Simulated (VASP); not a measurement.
# CrO2 (Fm-3m) in VASP: further runs

Runs on CrO2. Level: PBEsol+U. Tasks: single point.

Everything below comes from runs of VASP 6.6.1. Logs are shortened: lines on timing, memory, paths and dates and some standing lists are left out, and cuts for length are marked.

## Step 1: The crystal as given

The structure is cubic, space group Fm-3m (No. 225). Conventional cell: a = 4.674 Å, b = 4.674 Å, c = 4.674 Å, α = 90.00°, β = 90.00°, γ = 90.00°. Cr (site symmetry m-3m) has 8 O at 2.02 Å as nearest neighbours. O (site symmetry -43m) has 4 Cr at 2.02 Å as nearest neighbours.

Measurements of this composition are mostly on another form, of space group No. 136.

## Step 2: Single point, PBEsol+U

Input file INCAR:

```
PREC = Accurate
ENCUT = 520
EDIFF = 1E-6
ISMEAR = 0
SIGMA = 0.05
LREAL = False
LASPH = True
NELM = 120
ALGO = Normal
ISIF = 2
LWAVE = False
LCHARG = False
LMAXMIX = 4
LDAU = True
LDAUTYPE = 2
LDAUL = 2 -1
LDAUU = 5 0
LDAUJ = 0 0
LDAUPRINT = 1
GGA = PS
```

Input file KPOINTS:

```
regular mesh
0
Gamma
  7 7 7
```

Input file POSCAR:

```
CrO2
1.0
    0.0000000000      2.3368421000      2.3368421000
    2.3368421000      0.0000000000      2.3368421000
    2.3368421000      2.3368421000      0.0000000000
Cr O
1 2
Direct
    0.0000000000      0.0000000000      0.0000000000
    0.2500000000      0.2500000000      0.2500000000
    0.7500000000      0.7500000000      0.7500000000
```

Potentials or basis: VASP PAW PBE potentials, release 64 (Cr_pv, O).

Started as:

```
cat potpaw_PBE.64/Cr_pv/POTCAR potpaw_PBE.64/O/POTCAR > POTCAR
mpirun -np 1 vasp_std > vasp.out
```

OUTCAR:

```text
PREC = Accurate
   ENCUT = 520
   EDIFF = 1E-6
   ISMEAR = 0
   LREAL = False
   LASPH = True
   NELM = 120
   ISIF = 2
   GGA = PS

 ion  position               nearest neighbor table
   1  0.000  0.000  0.000-   3 2.02   3 2.02   3 2.02   2 2.02   3 2.02   2 2.02   2 2.02   2 2.02

   2  0.250  0.250  0.250-   1 2.02   1 2.02   1 2.02   1 2.02
   3  0.750  0.750  0.750-   1 2.02   1 2.02   1 2.02   1 2.02

  LATTYP: Found a face centered cubic cell.
 ALAT       =     4.6736842000

  Lattice vectors:

 A1 = (   0.0000000000,   2.3368421000,   2.3368421000)
 A2 = (   2.3368421000,   0.0000000000,   2.3368421000)
 A3 = (   2.3368421000,   2.3368421000,   0.0000000000)

Analysis of symmetry for initial positions (statically):
=====================================================================
 Subroutine PRICEL returns:
 Original cell was already a primitive cell.

 Routine SETGRP: Setting up the symmetry group for a
 face centered cubic supercell.

 Subroutine GETGRP returns: Found 48 space group operations
 (whereof 48 operations were pure point group operations)
 out of a pool of 48 trial point group operations.

The static configuration has the point symmetry O_h .

Analysis of symmetry for dynamics (positions and initial velocities):
=====================================================================
 Subroutine PRICEL returns:
 Original cell was already a primitive cell.

 Routine SETGRP: Setting up the symmetry group for a
 face centered cubic supercell.

 Subroutine GETGRP returns: Found 48 space group operations
 (whereof 48 operations were pure point group operations)
 out of a pool of 48 trial point group operations.

The dynamic configuration has the point symmetry O_h .

 Subroutine INISYM returns: Found 48 space group operations
 (whereof 48 operations are pure point group operations),
 and found     1 'primitive' translations

----------------------------------------------------------------------------------------

                                     Primitive cell

  volume of cell :      25.5222

  direct lattice vectors                    reciprocal lattice vectors
     0.000000000  2.336842100  2.336842100    -0.213963964  0.213963964  0.213963964
     2.336842100  0.000000000  2.336842100     0.213963964 -0.213963964  0.213963964
     2.336842100  2.336842100  0.000000000     0.213963964  0.213963964 -0.213963964

  length of vectors
     3.304793791  3.304793791  3.304793791     0.370596457  0.370596457  0.370596457

  position of ions in fractional coordinates (direct lattice)
     0.000000000  0.000000000  0.000000000
     0.250000000  0.250000000  0.250000000
     0.750000000  0.750000000  0.750000000

  ion indices of the primitive-cell ions
   primitive index   ion index
                 1           1
                 2           2
                 3           3

----------------------------------------------------------------------------------------

 KPOINTS: regular mesh

Automatic generation of k-mesh.
 Grid dimensions read from file:
 generate k-points for:    7    7    7

 Generating k-lattice:

  Cartesian coordinates                     Fractional coordinates (reciprocal lattice)
    -0.030566281  0.030566281  0.030566281     0.142857143  0.000000000  0.000000000
     0.030566281 -0.030566281  0.030566281     0.000000000  0.142857143  0.000000000
     0.030566281  0.030566281 -0.030566281     0.000000000  0.000000000  0.142857143

  Length of vectors
     0.052942351  0.052942351  0.052942351

  Shift w.r.t. Gamma in fractional coordinates (k-lattice)
     0.000000000  0.000000000  0.000000000

 Subroutine IBZKPT returns following result:
 ===========================================

 Found     20 irreducible k-points:

 Following reciprocal coordinates:
            Coordinates               Weight
  0.000000  0.000000  0.000000      1.000000
  0.142857  0.000000  0.000000      8.000000
  0.285714  0.000000  0.000000      8.000000
  0.428571  0.000000  0.000000      8.000000
  0.142857  0.142857  0.000000      6.000000
  0.285714  0.142857  0.000000     24.000000
[... 12 lines left out ...]
 -0.428571  0.428571  0.142857     24.000000
 -0.285714  0.428571  0.142857     24.000000
   k-points           NKPTS =     20   k-points in BZ     NKDIM =     20   number of bands    NBANDS=     16
   number of dos      NEDOS =    301   number of ions     NIONS =      3
   total plane-waves  NPLWV =  21952
   dimension x,y,z NGX =    28 NGY =   28 NGZ =   28
   dimension x,y,z NGXF=    56 NGYF=   56 NGZF=   56
   ions per type =               1   2
   NGX,Y,Z   is equivalent  to a cutoff of  14.09, 14.09, 14.09 a.u.
   NGXF,Y,Z  is equivalent  to a cutoff of  28.17, 28.17, 28.17 a.u.
 SYSTEM =  unknown system
   PREC   = accura    normal or accurate (medium, high low for compatibility)
   ISTART =      0    job   : 0-new  1-cont  2-samecut
   ICHARG =      2    charge: 1-file 2-atom 10-const
   ISPIN  =      1    spin polarized calculation?
   LNONCOLLINEAR =      F non collinear calculations
   LSORBIT =      F    spin-orbit coupling
   LASPH  =      T    aspherical Exc in radial PAW
   ENCUT  =  520.0 eV  38.22 Ry    6.18 a.u.   6.14  6.14  6.14*2*pi/ulx,y,z
   NELM   =    120;   NELMIN=  2; NELMDL= -5     # of ELM steps
   EDIFF  = 0.1E-05   stopping-criterion for ELM
   LREAL  =      F    real-space projection
   EDIFFG = 0.1E-04   stopping-criterion for IOM
   NSW    =      0    number of steps for IOM
   IBRION =     -1    ionic relax: 0-MD 1-quasi-New 2-CG
   NFREE  =      0    steps in history (QN), initial steepest desc. (CG)
   ISIF   =      2    stress and relaxation
   ISYM   =      2    0-nonsym 1-usesym 2-fastsym
   POTIM  = 0.5000    time-step for ionic-motion
   TEBEG  =    0.0;   TEEND  =   0.0 temperature during run
   PSTRESS=    0.0 pullay stress
   NELECT =      24.0000    total number of electrons
   NUPDOWN=      -1.0000    fix difference up-down
   EMIN   =  10.00;   EMAX   =-10.00  energy-range for DOS
   EFERMI =   0.00;   METHOD = LEGACY
   ISMEAR =     0;   SIGMA  =   0.05  broadening in eV -4-tet -1-fermi 0-gaus
   EFERMI_NEDOS =   21; number of points for ismear=-14 and -15
   IALGO  =     38    algorithm
   IMIX   =      4    mixing-type and parameters
     AMIX     =   0.40;   BMIX     =  1.00
     AMIX_MAG =   1.60;   BMIX_MAG =  1.00
  volume/ion in A,a.u.               =       8.51        57.41
  Fermi-wavevector in a.u.,A,eV,Ry     =   1.603882  3.030898 35.000158  2.572439
  Thomas-Fermi vector in A             =   2.700475
   LORBIT       =      0    0 simple, 1 ext, 2 COOP (PROOUT), +10 PAW based schemes
 LDA+U is selected, type is set to LDAUTYPE =  2
   angular momentum for each species LDAUL =     2   -1
   U (eV)           for each species LDAUU =   5.0  0.0
   J (eV)           for each species LDAUJ =   0.0  0.0
   GGA     = PS    functional components
   LHFCALC =     F    Hartree Fock is set to
   AEXX    =    0.0000 exact exchange contribution
   IVDW    =     0    specifies the selected vdW correction
   LEPSILON=     F    determine dielectric tensor
   LRPA    =     F    only Hartree local field effects (RPA)
 non-spin polarized calculation
 Gauss-broadening in eV      SIGMA  =   0.05
  energy-cutoff  :      520.00
  volume of cell :       25.52
 maximum number of plane-waves:       701
 NGX is ok and might be reduce to    28
   NGX = 13   NGY = 13   NGZ = 13

atom =   1  type =  1  l = 2

 onsite density matrix

spin component  1

  0.3050 -0.0000 -0.0000  0.0000  0.0000
 -0.0000  0.3050  0.0000  0.0000  0.0000
 -0.0000  0.0000  0.5390  0.0000 -0.0000
  0.0000  0.0000  0.0000  0.3050 -0.0000
  0.0000  0.0000 -0.0000 -0.0000  0.5390

spin component  2

  0.3050 -0.0000 -0.0000  0.0000  0.0000
 -0.0000  0.3050  0.0000  0.0000  0.0000
 -0.0000  0.0000  0.5390  0.0000 -0.0000
  0.0000  0.0000  0.0000  0.3050 -0.0000
  0.0000  0.0000 -0.0000 -0.0000  0.5390

 occupancies and eigenvectors

  o =  0.3050  v =  0.0000  0.2794 -0.0000  0.9602 -0.0000  0.0000  0.0000  0.0000  0.0000  0.0000      0.0000  0.0000  0.0000  0.0000  0.0000  0.0000  0.0000  0.0000  0.0000  0.0000
  o =  0.3050  v =  0.0000  0.0000  0.0000  0.0000  0.0000  0.0000  0.2794 -0.0000  0.9602 -0.0000      0.0000  0.0000  0.0000  0.0000  0.0000  0.0000  0.0000  0.0000  0.0000  0.0000
  o =  0.3050  v =  0.0000  0.9602 -0.0000 -0.2794 -0.0000  0.0000  0.0000  0.0000  0.0000  0.0000      0.0000  0.0000  0.0000  0.0000  0.0000  0.0000  0.0000  0.0000  0.0000  0.0000
  o =  0.3050  v =  0.0000  0.0000  0.0000  0.0000  0.0000  0.0000  0.9602 -0.0000 -0.2794 -0.0000      0.0000  0.0000  0.0000  0.0000  0.0000  0.0000  0.0000  0.0000  0.0000  0.0000
  o =  0.3050  v =  1.0000  0.0000  0.0000  0.0000  0.0000  0.0000  0.0000  0.0000  0.0000  0.0000      0.0000  0.0000  0.0000  0.0000  0.0000  0.0000  0.0000  0.0000  0.0000  0.0000
  o =  0.3050  v =  0.0000  0.0000  0.0000  0.0000  0.0000  1.0000  0.0000  0.0000  0.0000  0.0000      0.0000  0.0000  0.0000  0.0000  0.0000  0.0000  0.0000  0.0000  0.0000  0.0000
  o =  0.5390  v =  0.0000  0.0000  0.0000  0.0000  0.0000  0.0000  0.0000  0.0482  0.0000  0.9988      0.0000  0.0000  0.0000  0.0000  0.0000  0.0000  0.0000  0.0000  0.0000  0.0000
  o =  0.5390  v =  0.0000  0.0000  0.0482  0.0000  0.9988  0.0000  0.0000  0.0000  0.0000  0.0000      0.0000  0.0000  0.0000  0.0000  0.0000  0.0000  0.0000  0.0000  0.0000  0.0000
  o =  0.5390  v =  0.0000  0.0000  0.0000  0.0000  0.0000  0.0000  0.0000  0.9988  0.0000 -0.0482      0.0000  0.0000  0.0000  0.0000  0.0000  0.0000  0.0000  0.0000  0.0000  0.0000
  o =  0.5390  v =  0.0000  0.0000  0.9988  0.0000 -0.0482  0.0000  0.0000  0.0000  0.0000  0.0000      0.0000  0.0000  0.0000  0.0000  0.0000  0.0000  0.0000  0.0000  0.0000  0.0000

 number of electron      23.9999997 magnetization

 Free energy of the ion-electron system (eV)
  ---------------------------------------------------
  ext. energy  EPLUGINS =         0.00000000
  ---------------------------------------------------
  free energy    TOTEN  =       -19.13111540 eV

  energy without entropy =      -19.12550597  energy(sigma->0) =      -19.12831069

 E-fermi :   7.0475     XC(G=0): -13.0047

 val. band max:        7.0358427908   @ k =  -0.4286   0.1429   0.0000
 cond. band min:       7.0724816850   @ k =  -0.4286   0.2857   0.0000
 fundamental gap:      0.0366388942
 Fermi energy:         7.0475323997

 k-point     1 :       0.0000    0.0000    0.0000
  band No.  band energies     occupation
      1     -36.6860      2.00000
      2     -36.6860      2.00000
      3     -36.6860      2.00000
      4     -13.4187      2.00000
      5      -8.7323      2.00000
      6       0.8174      2.00000
[... 8 lines left out ...]
     15      11.2989      0.00000
     16      11.2990      0.00000

 k-point     2 :       0.1429    0.0000    0.0000
  band No.  band energies     occupation
      1     -36.7036      2.00000
      2     -36.6884      2.00000
      3     -36.6884      2.00000
      4     -13.1720      2.00000
      5      -9.0494      2.00000
      6       0.9920      2.00000
[... 8 lines left out ...]
     15      11.1394      0.00000
     16      11.1395      0.00000

 k-point     3 :       0.2857    0.0000    0.0000
  band No.  band energies     occupation
      1     -36.7427      2.00000
      2     -36.6939      2.00000
      3     -36.6939      2.00000
      4     -12.5119      2.00000
      5      -9.7835      2.00000
      6       1.4150      2.00000
[... 8 lines left out ...]
     15      10.9273      0.00000
     16      10.9273      0.00000

 k-point     4 :       0.4286    0.0000    0.0000
  band No.  band energies     occupation
      1     -36.7738      2.00000
      2     -36.6982      2.00000
      3     -36.6982      2.00000
      4     -11.6617      2.00000
      5     -10.6216      2.00000
      6       1.7792      2.00000
[... 8 lines left out ...]
     15      10.8919      0.00000
     16      10.8919      0.00000
[... 248 lines left out ...]
 k-point    18 :      -0.4286    0.2857    0.1429
  band No.  band energies     occupation
      1     -36.7612      2.00000
      2     -36.7275      2.00000
      3     -36.7067      2.00000
      4     -11.3451      2.00000
      5     -10.6746      2.00000
      6       0.5075      2.00000
[... 8 lines left out ...]
     15      10.0932      0.00000
     16      10.6525      0.00000

 k-point    19 :      -0.4286    0.4286    0.1429
  band No.  band energies     occupation
      1     -36.7661      2.00000
      2     -36.7272      2.00000
      3     -36.7151      2.00000
      4     -11.2829      2.00000
      5     -10.5601      2.00000
      6      -0.3357      2.00000
[... 8 lines left out ...]
     15       9.9130      0.00000
     16      10.5252      0.00000

 k-point    20 :      -0.2857    0.4286    0.1429
  band No.  band energies     occupation
      1     -36.7531      2.00000
      2     -36.7447      2.00000
      3     -36.7140      2.00000
      4     -10.9519      2.00000
      5     -10.8943      2.00000
      6      -0.0945      2.00000
[... 8 lines left out ...]
     15       9.6547      0.00000
     16      10.5786      0.00000

------------------------ aborting loop because EDIFF is reached ----------------------------------------

  FORCE on cell =-STRESS in cart. coord.  units (eV):
  Direction    XX          YY          ZZ          XY          YZ          ZX
  --------------------------------------------------------------------------------------
  -------------------------------------------------------------------------------------
  Total       -0.7463304     -0.7463304     -0.7463304      0.0000000     -0.0000000      0.0000000
  in kB      -46.8515147    -46.8515147    -46.8515147      0.0000000     -0.0000000      0.0000000
  external PRESSURE =     -46.8515147 kB  Pullay stress =       0.0000000 kB

 VOLUME and BASIS-vectors are now :
 -----------------------------------------------------------------------------
  energy-cutoff  :      520.00
  volume of cell :       25.52
      direct lattice vectors                 reciprocal lattice vectors
     0.000000000  2.336842100  2.336842100    -0.213963964  0.213963964  0.213963964
     2.336842100  0.000000000  2.336842100     0.213963964 -0.213963964  0.213963964
     2.336842100  2.336842100  0.000000000     0.213963964  0.213963964 -0.213963964

 POSITION                                       TOTAL-FORCE (eV/Angst)
 -----------------------------------------------------------------------------------
      0.00000      0.00000      0.00000        -0.000000     -0.000000     -0.000000
      1.16842      1.16842      1.16842         0.000000      0.000000      0.000000
      3.50526      3.50526      3.50526        -0.000000     -0.000000     -0.000000
 -----------------------------------------------------------------------------------
    total drift:                               -0.000000     -0.000000      0.000000

  FREE ENERGIE OF THE ION-ELECTRON SYSTEM (eV)
  ---------------------------------------------------
  free  energy   TOTEN  =       -19.1311153990 eV

  energy  without entropy=      -19.1255059724  energy(sigma->0) =      -19.12831069
```

Run time: 15 s. Hardware: 1 thread of Intel Xeon Platinum 8488C (Sapphire Rapids), shared host; peak memory 0.15 GiB.

Results:

```yaml
Free_energy: -19.1311 eV
Pressure: -4.7 GPa
Band_gap_on_the_k_mesh: none (metal or under the smearing width)
```

Eigenvalues of the final occupation matrices:
| site | spin | trace | eigenvalues |
| --- | --- | --- | --- |
| site 1 d | 1 | 1.99 | 0.30 0.30 0.30 0.54 0.54 |
| site 1 d | 2 | 1.99 | 0.30 0.30 0.30 0.54 0.54 |

Caveat: the PAW data sets were made with another functional, which shifts forces and pressure a little; the run has no spin polarisation; U without spin polarisation on a metal has little footing. Spin polarisation is off, so any magnetic state and its effect on volume and gap are missing.

[end of part 1 of 2]
